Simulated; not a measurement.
## Two states of FeN

```
Fe N
1.0
     4.21969    2.10984    2.10984
     2.10984    4.21969    2.10984
     2.10984    2.10984    4.21969
Fe N
2 2
Direct
  0.00000 0.00000 0.00000
  0.50000 0.50000 0.50000
  0.25000 0.25000 0.25000
  0.75000 0.75000 0.75000
```

Level: r2SCAN; 500 eV; 7×7×7 Γ-centred mesh; fermi-dirac occupations (width 0.1 eV); the program, fixed geometry.

State A: Fe1 up, Fe2 down (collinear spin). State B: Fe1 up, Fe2 up (collinear spin).

Problem. Compare the two self-consistent states.

Solution. State A is lower by 42.6 meV an atom at zero smearing; in free energy at this smearing B lies +33.5 meV an atom from A.

| state | free energy (meV/atom) | largest moment in a small sphere (μB) | net moment (μB/cell) | gap on mesh (eV) | pressure (GPa) | largest force (eV/Å) |
| --- | --- | --- | --- | --- | --- | --- |
| A | 0.0 | 3.57 | 0.00 | metal | 0.5 | 0.00 |
| B | 33.5 | 3.31 | 7.52 | metal | -9.4 | 0.00 |

Origin: a known structure type with other elements, at an estimated volume, so it need not be a known compound. Caveats: semilocal functionals often miss the gap of such magnets; the k mesh is coarse if the cell is a metal.

Of two timed runs behind this (inputs of 4 atoms), the shorter took 52 s of wall time and the longer 75 s, on one thread (processor not recorded). The program was a development build.
